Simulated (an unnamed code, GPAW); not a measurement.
# Geometry or basis: what sets the conductance of hydroquinonedithiol between two Ir chains

Aim: the conductance of hydroquinonedithiol between two Ir chains after relaxation, and whether geometry, basis or functional moves it most.

Calculated with GPAW 26.7.0 and the unnamed code; unnamed-code plane waves; relaxation of the junction with the lead ends held; PAW set soft_1, in the first sound run; inputs show where later runs differ.

### 1. Starting point

The cell holds 30 atoms: 16 Ir, 2 S, 4 H, 6 C and 2 O. Its edges and angles: a = 12.551 Å, b = 9.000 Å, c = 43.639 Å, α = 90.0°, β = 90.0°, γ = 90.0°. Regions: left lead, 8 atoms (8 Ir); channel, 14 atoms (2 S, 4 H, 6 C and 2 O); right lead, 8 atoms (8 Ir). Vacuum lies along a and b. The structure is stacked along c, and the current runs across the ab planes.

### 2. Relaxation

Transmission follows bond lengths closely, so the atoms between the held lead ends are relaxed first, from a slightly shaken start that lets symmetry break.

The input, input.yaml:

```yaml
crystal:
  lattice:
    - [12.5511085204, 0.0, 0.0]
    - [0.0, 9.0, 0.0]
    - [0.0, 0.0, 43.6391623855]
  atoms:
    - { symbol: Ir, position: [0.5, 0.5, 0.0263524765] }
    - { symbol: Ir, position: [0.5, 0.5, 0.0790574294] }
    - { symbol: Ir, position: [0.5, 0.5, 0.1317623824] }
    - { symbol: Ir, position: [0.5, 0.5, 0.1844673353] }
    - { symbol: Ir, position: [0.5, 0.5, 0.2371722882] }
    - { symbol: Ir, position: [0.5, 0.5, 0.2898772412] }
    - { symbol: Ir, position: [0.50376375, 0.5024776113, 0.3419154383] }
    - { symbol: Ir, position: [0.4994932612, 0.4990442336, 0.3969112059] }
    - { symbol: S, position: [0.3800790539, 0.5873925009, 0.4352174033] }
    - { symbol: H, position: [0.6108509777, 0.5836938206, 0.452551482] }
    - { symbol: C, position: [0.4498711865, 0.582424851, 0.4717261421] }
    - { symbol: C, position: [0.56057959, 0.5868306038, 0.4741063647] }
    - { symbol: H, position: [0.2587301436, 0.5847732141, 0.4773851063] }
    - { symbol: O, position: [0.2770156241, 0.5844523642, 0.4982029015] }
    - { symbol: C, position: [0.3881283987, 0.5774684385, 0.4984652351] }
    - { symbol: C, position: [0.6111205901, 0.5809691799, 0.5007549752] }
    - { symbol: O, position: [0.7176751973, 0.5829188681, 0.500640116] }
    - { symbol: H, position: [0.7397793136, 0.5818142065, 0.5228105801] }
    - { symbol: C, position: [0.4444233756, 0.5832772198, 0.5285055333] }
    - { symbol: C, position: [0.5496432799, 0.5782766551, 0.5285264487] }
    - { symbol: H, position: [0.3917924323, 0.5849583157, 0.5479843523] }
    - { symbol: S, position: [0.6169082868, 0.5857677498, 0.5648059812] }
    - { symbol: Ir, position: [0.5016733799, 0.5014954649, 0.6048858951] }
    - { symbol: Ir, position: [0.500528484, 0.4975907904, 0.6577897383] }
    - { symbol: Ir, position: [0.5, 0.5, 0.7101227588] }
    - { symbol: Ir, position: [0.5, 0.5, 0.7628277118] }
    - { symbol: Ir, position: [0.5, 0.5, 0.8155326647] }
    - { symbol: Ir, position: [0.5, 0.5, 0.8682376176] }
    - { symbol: Ir, position: [0.5, 0.5, 0.9209425706] }
    - { symbol: Ir, position: [0.5, 0.5, 0.9736475235] }
kpoints:
  mp_grid: { grid: [1, 1, 2] }
hamiltonian:
  xc: pbe
  pseudopotentials: { kind: paw, paw: { folder: soft_1 } }
scf:
  occupations: { method: fermi_dirac, width: 0.1 }
relax:
  f_tol: 0.03
  max_steps: 80
  constraints: [{ sites: [0, 1, 2, 3, 4, 5, 24, 25, 26, 27, 28, 29] }]
```

On the command line:

```sh
> dft run input.yaml --threads 4 --pin off --max-ram 8192MiB --backend cpu --events-out ev --progress --plain --runs-dir out
```

Numbers of over 12 decimals in the logs are rounded to 6 here.

Output:

```text
Engine: dft, aarch64-unknown-linux-gnu
Pseudopotentials: kind: paw
Pseudopotential: Ir, paw, valence charge 17, recommended cutoff 420 eV (normal), soft_1/Ir.paw
Pseudopotential: S, paw, valence charge 6, recommended cutoff 420 eV (normal), soft_1/S.paw
Pseudopotential: H, paw, valence charge 1, recommended cutoff 420 eV (normal), soft_1/H.paw
Pseudopotential: C, paw, valence charge 4, recommended cutoff 420 eV (normal), soft_1/C.paw
Pseudopotential: O, paw, valence charge 6, recommended cutoff 420 eV (normal), soft_1/O.paw
Functional definition: PBE
  parameter kappa = 0.804
  parameter beta = 0.066725
  exchange = pbe_x(kappa = kappa, mu = beta*pi^2/3)
  correlation = pbe_c(beta = beta)
Crystal: 30 atoms, lattice volume = 4929.479 Å³
Basis set: ecut = 420 eV, 96287 PW (Γ), exchange–correlation on 180×128×600 points (8 copies of the dense FFT grid, shifted against one another)
Bands: 195, of which v1, the nominal top of the filled ones, is band 162 counted from 1 (161 counted from 0)
Symmetry: 1 space group operations
Space group: P1 (ITA 1), of the structure as read, at distance tolerance 1.7e-4 Å
k-points: 2
Non-local potential: Ir, projectors of the file, l = 0: 3, l = 1: 2, l = 2: 2, l = 3: 1
Non-local potential: S, projectors of the file, l = 0: 2, l = 1: 2, l = 2: 1
Non-local potential: H, projectors of the file, l = 0: 2, l = 1: 1
Non-local potential: C, projectors of the file, l = 0: 2, l = 1: 2, l = 2: 1
Non-local potential: O, projectors of the file, l = 0: 2, l = 1: 2, l = 2: 1
PAW form: soft (Blöchl's): semilocal exchange-correlation on the pseudo side does not see the compensation charge
PAW one-centre angular grid: Ir, 590 points (default); XC on 64 Gauss nodes
PAW one-centre angular grid: S, 110 points (default); XC on 64 Gauss nodes
PAW one-centre angular grid: H, 110 points (default); XC on 64 Gauss nodes
PAW one-centre angular grid: C, 110 points (default); XC on 64 Gauss nodes
PAW one-centre angular grid: O, 110 points (default); XC on 64 Gauss nodes
Initial density: superposition of atomic densities (neutral atoms: chi_scale 0, normalization atom)
Initial wavefunctions: pseudopotential atomic-orbital guess
Functional: x = pbe(κ = 0.804, μ = 0.219515), c = pbe(β = 0.066725)
SCF iter   1: F=—  HF=-195444.132547 eV  |F-HF|=—  |Δ(HF+E_count)|=         —  Δρ=2.64e-2  dr2=3.77e1  ethr=3.10e-3  ⟨swp⟩=8.5  Hψ=1615  notcnv=0  defer=1
preconditioner: auto → LDOS  [metal: Δε(μ)=0.036 eV  Ē_g=5.148 eV  σ=0.100 eV  W_gap=0.09  n_scr=454 (ndim 8)  ℏωp=7.2 eV  f_vac=0.789  D(μ)=45.85/eV (n_scr^D=184)  β→1.0]
SCF iter   2: F=—  HF=-195439.290523 eV  |F-HF|=—  |Δ(HF+E_count)|=    4.84e0  Δρ=2.43e-2  dr2=4.00e1  ethr=3.10e-3  ⟨swp⟩=4.5  Hψ=970  notcnv=0  defer=9
SCF iter   3: F=—  HF=-195434.660491 eV  |F-HF|=—  |Δ(HF+E_count)|=    4.63e0  Δρ=6.01e-3  dr2=2.16e0  ethr=3.10e-3  ⟨swp⟩=3.5  Hψ=946  notcnv=0  defer=8
SCF iter   4: F=—  HF=-195434.329288 eV  |F-HF|=—  |Δ(HF+E_count)|=   3.31e-1  Δρ=2.11e-3  dr2=5.22e-1  ethr=6.68e-4  ⟨swp⟩=3.0  Hψ=912  notcnv=0  defer=8
SCF iter   5: F=—  HF=-195434.264572 eV  |F-HF|=—  |Δ(HF+E_count)|=   6.47e-2  Δρ=1.06e-3  dr2=1.37e-1  ethr=1.61e-4  ⟨swp⟩=2.5  Hψ=635  notcnv=0  defer=8
SCF iter   6: F=—  HF=-195434.252253 eV  |F-HF|=—  |Δ(HF+E_count)|=   1.23e-2  Δρ=4.84e-4  dr2=2.34e-2  ethr=4.21e-5  ⟨swp⟩=2.0  Hψ=569  notcnv=0  defer=10
SCF iter   7: F=—  HF=-195434.250311 eV  |F-HF|=—  |Δ(HF+E_count)|=   1.94e-3  Δρ=1.90e-4  dr2=8.09e-3  ethr=7.23e-6  ⟨swp⟩=2.0  Hψ=544  notcnv=0  defer=10
SCF iter   8: F=—  HF=-195434.250926 eV  |F-HF|=—  |Δ(HF+E_count)|=   6.14e-4  Δρ=9.65e-5  dr2=8.71e-4  ethr=2.50e-6  ⟨swp⟩=2.0  Hψ=439  notcnv=0  defer=10
SCF iter   9: F=—  HF=-195434.250929 eV  |F-HF|=—  |Δ(HF+E_count)|=   3.39e-6  Δρ=3.07e-5  dr2=8.02e-5  ethr=2.69e-7  ⟨swp⟩=2.0  Hψ=543  notcnv=0  defer=10
SCF iter  10: F=—  HF=-195434.250948 eV  |F-HF|=—  |Δ(HF+E_count)|=   1.83e-5  Δρ=1.60e-5  dr2=2.73e-5  ethr=6.94e-9  ⟨swp⟩=5.0  Hψ=1432  notcnv=0
SCF iter  11: F=-195434.250948 eV  HF=-195434.250952 eV  |F-HF|=3.87e-6  |Δ(HF+E_count)|=   4.06e-6  Δρ=1.01e-5  dr2=7.97e-6  ethr=6.94e-9  ⟨swp⟩=4.0  Hψ=1121  notcnv=0
SCF 1 converged in 11 iterations: F = -195434.250948 eV  dr2 = 7.97e-6
  greatest PAW one-centre occupation: 1.000 electrons in one spin orbital (limit 2), on the Ir atom at site 23 (counted from 0), in its partial waves of l = 0
relax step   1: F+E_penalty+E_count = -195434.25094771 eV  Δ(F+E_penalty+E_count) = +0.000e0 eV  max|allowed force component| = 4.820e0 eV/Å  Δτ_max = 0.0000 Å  (11 SCF iters, dr2 threshold 2.25e-5 eV, accepted)
Initial density: handed on by an earlier stage of this run
Initial wavefunctions: those handed on with the density
iter 1 solved again at ethr=7.07e-4 eV; its pass at ethr=3.10e-3 eV (dr2=2.29e0 eV) is discarded
SCF iter   1: F=—  HF=-195435.423251 eV  |F-HF|=—  |Δ(HF+E_count)|=         —  Δρ=6.06e-3  dr2=2.29e0  ethr=7.07e-4  ⟨swp⟩=2.0  Hψ=1376  notcnv=0  defer=13
preconditioner: auto → LDOS  [metal: Δε(μ)=0.030 eV  Ē_g=5.031 eV  σ=0.100 eV  W_gap=0.08  n_scr=454 (ndim 8)  ℏωp=7.3 eV  f_vac=0.803  D(μ)=53.54/eV (n_scr^D=214)  β→1.0]
SCF iter   2: F=—  HF=-195435.355760 eV  |F-HF|=—  |Δ(HF+E_count)|=   6.75e-2  Δρ=3.05e-3  dr2=4.98e-1  ethr=7.07e-4  ⟨swp⟩=3.0  Hψ=646  notcnv=0  defer=13
SCF iter   3: F=—  HF=-195435.263322 eV  |F-HF|=—  |Δ(HF+E_count)|=   9.24e-2  Δρ=1.40e-3  dr2=1.66e-1  ethr=1.54e-4  ⟨swp⟩=2.0  Hψ=723  notcnv=0  defer=13
SCF iter   4: F=—  HF=-195435.241877 eV  |F-HF|=—  |Δ(HF+E_count)|=   2.14e-2  Δρ=4.47e-4  dr2=1.74e-2  ethr=5.12e-5  ⟨swp⟩=2.0  Hψ=438  notcnv=0  defer=13
SCF iter   5: F=—  HF=-195435.241280 eV  |F-HF|=—  |Δ(HF+E_count)|=   5.97e-4  Δρ=1.38e-4  dr2=2.10e-3  ethr=5.36e-6  ⟨swp⟩=2.0  Hψ=487  notcnv=0  defer=13
SCF iter   6: F=—  HF=-195435.241476 eV  |F-HF|=—  |Δ(HF+E_count)|=   1.96e-4  Δρ=6.96e-5  dr2=6.31e-4  ethr=6.47e-7  ⟨swp⟩=2.0  Hψ=544  notcnv=0  defer=13
SCF iter   7: F=-195435.241485 eV  HF=-195435.241552 eV  |F-HF|=6.69e-5  |Δ(HF+E_count)|=   7.56e-5  Δρ=2.98e-5  dr2=9.27e-5  ethr=3.09e-8  ⟨swp⟩=4.0  Hψ=1391  notcnv=0
SCF 2 converged in 7 iterations: F = -195435.241485 eV  dr2 = 9.27e-5
relax step   2: F+E_penalty+E_count = -195435.24148484 eV  Δ(F+E_penalty+E_count) = -9.905e-1 eV  max|allowed force component| = 2.400e0 eV/Å  Δτ_max = 0.1971 Å  (7 SCF iters, dr2 threshold 1.00e-4 eV, accepted)
iter 1 solved again at ethr=1.49e-4 eV; its pass at ethr=3.10e-3 eV (dr2=4.82e-1 eV) is discarded
SCF iter   1: F=—  HF=-195435.816787 eV  |F-HF|=—  |Δ(HF+E_count)|=         —  Δρ=4.01e-3  dr2=5.06e-1  ethr=1.49e-4  ⟨swp⟩=2.0  Hψ=1304  notcnv=0  defer=14
[...]
relax step  11: F+E_penalty+E_count = -195436.97698657 eV  Δ(F+E_penalty+E_count) = -1.776e-3 eV  max|allowed force component| = 4.145e-2 eV/Å  Δτ_max = 0.0492 Å  (10 SCF iters, accepted)
relax step  12: F+E_penalty+E_count = -195436.97796690 eV  Δ(F+E_penalty+E_count) = -9.803e-4 eV  max|allowed force component| = 4.058e-2 eV/Å  Δτ_max = 0.0464 Å  (9 SCF iters, accepted)
relax step  13: F+E_penalty+E_count = -195436.97954584 eV  Δ(F+E_penalty+E_count) = -1.579e-3 eV  max|allowed force component| = 3.762e-2 eV/Å  Δτ_max = 0.0830 Å  (8 SCF iters, dr2 threshold 1.58e-6 eV, accepted)
relax step  14: F+E_penalty+E_count = -195436.98149237 eV  Δ(F+E_penalty+E_count) = -1.947e-3 eV  max|allowed force component| = 7.560e-2 eV/Å  Δτ_max = 0.1185 Å  (8 SCF iters, dr2 threshold 1.22e-6 eV, accepted)
relax step  15: F+E_penalty+E_count = -195436.98288723 eV  Δ(F+E_penalty+E_count) = -1.395e-3 eV  max|allowed force component| = 6.800e-2 eV/Å  Δτ_max = 0.0482 Å  (6 SCF iters, dr2 threshold 4.91e-6 eV, accepted)
relax step  16: F+E_penalty+E_count = -195436.98489183 eV  Δ(F+E_penalty+E_count) = -2.005e-3 eV  max|allowed force component| = 5.140e-2 eV/Å  Δτ_max = 0.0942 Å  (8 SCF iters, dr2 threshold 3.74e-6 eV, accepted)
relax step  17: F+E_penalty+E_count = -195436.98567156 eV  Δ(F+E_penalty+E_count) = -7.797e-4 eV  max|allowed force component| = 5.179e-2 eV/Å  Δτ_max = 0.0785 Å  (8 SCF iters, dr2 threshold 1.51e-6 eV, accepted)
relax step  18: F+E_penalty+E_count = -195436.98619302 eV  Δ(F+E_penalty+E_count) = -5.215e-4 eV  max|allowed force component| = 2.874e-2 eV/Å  Δτ_max = 0.0541 Å  (8 SCF iters, dr2 threshold 1.53e-6 eV, accepted)
relax step  19: F+E_penalty+E_count = -195436.98619309 eV  Δ(F+E_penalty+E_count) = -7.061e-8 eV  max|allowed force component| = 2.877e-2 eV/Å  Δτ_max = 0.0000 Å  (2 SCF iters, accepted)
relax step  20: F+E_penalty+E_count = -195436.98626358 eV  Δ(F+E_penalty+E_count) = -7.049e-5 eV  max|allowed force component| = 3.209e-2 eV/Å  Δτ_max = 0.0390 Å  (9 SCF iters, accepted)
relax step  21: F+E_penalty+E_count = -195436.98636550 eV  Δ(F+E_penalty+E_count) = -1.019e-4 eV  max|allowed force component| = 2.429e-2 eV/Å  Δτ_max = 0.0127 Å  (7 SCF iters, dr2 threshold 1.03e-6 eV, accepted)
iter 1 solved again at ethr=1.14e-10 eV; its pass at ethr=3.10e-3 eV (dr2=3.71e-7 eV) is discarded
SCF iter   1: F=—  HF=-195436.986352 eV  |F-HF|=—  |Δ(HF+E_count)|=         —  Δρ=1.95e-6  dr2=3.77e-7  ethr=1.14e-10  ⟨swp⟩=1.5  Hψ=917  notcnv=0  defer=12
preconditioner: auto → LDOS  [metal: Δε(μ)=0.079 eV  Ē_g=5.027 eV  σ=0.100 eV  W_gap=0.19  n_scr=454 (ndim 8)  ℏωp=7.3 eV  f_vac=0.803  D(μ)=49.25/eV (n_scr^D=196)  β→1.0]
SCF iter   2: F=—  HF=-195436.986366 eV  |F-HF|=—  |Δ(HF+E_count)|=   1.35e-5  Δρ=1.45e-6  dr2=2.05e-7  ethr=1.14e-10  ⟨swp⟩=2.0  Hψ=583  notcnv=0  defer=12
SCF iter   3: F=-195436.986366 eV  HF=-195436.986366 eV  |F-HF|=2.85e-9  |Δ(HF+E_count)|=   6.29e-9  Δρ=7.35e-7  dr2=5.23e-8  ethr=3.09e-11  ⟨swp⟩=3.0  Hψ=1415  notcnv=0
SCF 22 converged in 3 iterations: F = -195436.986366 eV  dr2 = 5.23e-8
relax step  22: F+E_penalty+E_count = -195436.98636575 eV  Δ(F+E_penalty+E_count) = -2.542e-7 eV  max|allowed force component| = 2.431e-2 eV/Å  Δτ_max = 0.0000 Å  (3 SCF iters, accepted)
SCF converged after 3 iterations
Free energy (F): -195436.986366 eV
Harris-Foulkes:  -195436.986366 eV  (|F-HF|=2.85e-9)
Internal energy: -195435.428545 eV  (E = F + TS)
E sigma→0 (E₀):  -195436.207455 eV
Entropy (-TS):   -1.557821 eV (-51.927 meV/atom)
Fermi energy:    -3.841810 eV
--- Per-component energies (eV) ---
  E_band       = -9551.811122
  E_kinetic    = 9728.216374
  E_local      = -105857.808098  (includes V_loc(G=0)·N_el)
  E_nonlocal   = 3399.914178
  E_hartree    = 46297.644247
  E_xc         = -4249.281995
  E_vxc        = -4744.621519  (∫ρ·V_xc dr)
  E_paw        = -150404.035950  (= ΣΔE_a)
  E_vpaw       = -4672.802543  (= ΣTr[D̂ρ^β])
  E_aug_tail   = 0.003393  (compensation charges beyond the density's cutoff)
  E_ewald      = 5649.919305
  E_smearing   = -1.557821  (= −TS)
  E_closure    = 0.000000  (closes the sum)
  Σ components = -195436.986366   (vs F -195436.986366, Δ=0.00e0)
--- Forces (eV/Å), atoms counted from 1 ---
  atom   1  Ir    -0.01210460    -0.00012464     0.00111527
  atom   2  Ir    -0.03629433     0.00005378    -0.03314635
  atom   3  Ir     0.04217029    -0.00002897    -0.06333394
  atom   4  Ir    -0.04230191     0.00017781     0.15526558
  atom   5  Ir    -0.40810323     0.00661671     0.09182383
  atom   6  Ir     0.52473299    -0.00669806     0.38236319
  atom   7  Ir    -0.01628334     0.00122070     0.00021607
  atom   8  Ir     0.01116229     0.00008198     0.00453618
  atom   9  S     -0.00653189     0.00061863     0.00242851
  atom  10  H     -0.00074838     0.00088307     0.00149196
  atom  11  C      0.00121556    -0.00482561    -0.00168273
  atom  12  C      0.00155627    -0.00043058     0.00066133
  atom  13  H      0.00083370    -0.00051138     0.00012271
  atom  14  O      0.00137404    -0.00114466    -0.00120640
  atom  15  C     -0.00140082     0.00377717     0.00271072
  atom  16  C     -0.00084416     0.00389876    -0.00105827
  atom  17  O      0.00051442    -0.00106432     0.00538691
  atom  18  H     -0.00032366    -0.00049092    -0.00209746
  atom  19  C     -0.00212119    -0.00066709    -0.00291473
  atom  20  C     -0.00145267    -0.00554957     0.00086055
  atom  21  H      0.00021303     0.00133527    -0.00082110
  atom  22  S     -0.00604394     0.00071257     0.00467204
  atom  23  Ir     0.02430766     0.00030297    -0.01105513
  atom  24  Ir    -0.02095500     0.00089835     0.00167869
  atom  25  Ir    -0.50831382     0.00054820    -0.38250834
  atom  26  Ir     0.40602743     0.00100779    -0.09350942
  atom  27  Ir     0.04440669    -0.00043444    -0.16036358
  atom  28  Ir    -0.04292505     0.00057914     0.06555707
  atom  29  Ir     0.03700951    -0.00049074     0.03616364
  atom  30  Ir     0.01122472    -0.00025304    -0.00331913
  max |Σ_I F_I| component: 3.77e-5 eV/Å
--- Relaxed structure (22 steps of the walk, 22 accepted, 0 SCFs on fresh bases) ---
  F+E_penalty+E_count = -195436.98636575 eV   max|allowed force component| = 2.431e-2 eV/Å
  atoms:
    - { symbol: Ir, position: [0.5, 0.5, 0.0263524765] }
    - { symbol: Ir, position: [0.5, 0.5, 0.0790574294] }
    - { symbol: Ir, position: [0.5, 0.5, 0.1317623824] }
    - { symbol: Ir, position: [0.5, 0.5, 0.184467] }
    - { symbol: Ir, position: [0.5, 0.5, 0.2371722882] }
    - { symbol: Ir, position: [0.5, 0.5, 0.2898772412] }
    - { symbol: Ir, position: [0.412384, 0.501916, 0.336554] }
    - { symbol: Ir, position: [0.485181, 0.501191, 0.384697] }
    - { symbol: S, position: [0.411405, 0.502587, 0.430947] }
    - { symbol: H, position: [0.638167, 0.500381, 0.458972] }
    - { symbol: C, position: [0.468239, 0.502085, 0.468251] }
    - { symbol: C, position: [0.576439, 0.501019, 0.476526] }
    - { symbol: H, position: [0.274744, 0.504018, 0.465216] }
    - { symbol: O, position: [0.285141, 0.503888, 0.487553] }
    - { symbol: C, position: [0.391161, 0.502800, 0.492995] }
    - { symbol: C, position: [0.608888, 0.500741, 0.507150] }
    - { symbol: O, position: [0.714910, 0.499824, 0.512588] }
    - { symbol: H, position: [0.725317, 0.499743, 0.534926] }
    - { symbol: C, position: [0.423611, 0.502445, 0.523619] }
    - { symbol: C, position: [0.531811, 0.501470, 0.531895] }
    - { symbol: H, position: [0.361882, 0.502936, 0.541173] }
    - { symbol: S, position: [0.588602, 0.500844, 0.569206] }
    - { symbol: Ir, position: [0.514659, 0.500864, 0.615446] }
    - { symbol: Ir, position: [0.588157, 0.500229, 0.663514] }
    - { symbol: Ir, position: [0.5, 0.5, 0.7101227588] }
    - { symbol: Ir, position: [0.5, 0.5, 0.7628277118] }
    - { symbol: Ir, position: [0.5, 0.5, 0.815533] }
    - { symbol: Ir, position: [0.5, 0.5, 0.8682376176] }
    - { symbol: Ir, position: [0.5, 0.5, 0.9209425706] }
    - { symbol: Ir, position: [0.5, 0.5, 0.9736475235] }
```

Run time: 10 min. Hardware: 4 threads of Arm Neoverse V2, shared host; peak memory 5.6 GiB.

This run has no spin polarisation, although Ir can carry a moment.

Step by step:

```
step  energy less that of the first step (eV)  largest force component (eV/Å)
   1                                   0.0000                          4.8196
   2                                  -0.9905                          2.4003
   3                                  -1.4738                          0.8630
   4                                  -1.8035                          0.5322
   5                                  -2.0990                          0.5397
   6                                  -2.3780                          0.3397
   7                                  -2.5818                          0.2033
   8                                  -2.7087                          0.1577
   9                                  -2.7209                          0.0952
  10                                  -2.7243                          0.0334
  11                                  -2.7260                          0.0415
  12                                  -2.7270                          0.0406
  13                                  -2.7286                          0.0376
  14                                  -2.7305                          0.0756
  15                                  -2.7319                          0.0680
  16                                  -2.7339                          0.0514
  17                                  -2.7347                          0.0518
  18                                  -2.7352                          0.0287
  19                                  -2.7352                          0.0288
  20                                  -2.7353                          0.0321
  21                                  -2.7354                          0.0243
  22                                  -2.7354                          0.0243
```

The atoms that moved most (Å):

```
atom      dx      dy      dz  length
 Ir7  -1.147  -0.005  -0.234   1.171
Ir24   1.100   0.024   0.250   1.128
 H18  -0.182  -0.739   0.529   0.926
 H13   0.201  -0.727  -0.531   0.922
 O17  -0.035  -0.748   0.521   0.912
 H21  -0.375  -0.738  -0.297   0.880
  S9   0.393  -0.763  -0.186   0.879
 H10   0.343  -0.750   0.280   0.871
```

Numbers from this step:

| Property | Result |
| --- | --- |
| free energy | -195436.9864 eV |
| smearing term TS | 1.558 eV |
| symmetry operations | 1 |

The relaxation lowered the energy of the cell by 2.74 eV.

(Part 1 of 4 ends here.)

[Logs are printed without paths, hosts, clocks, repeated set-up lines and the standing remarks that a program may print on its own settings, such as how far it seeks lower states.]

[Hosts, paths, dates, database ids (printed as entryN), source tags and the programs' standing remarks are cut or masked in the printed files.]
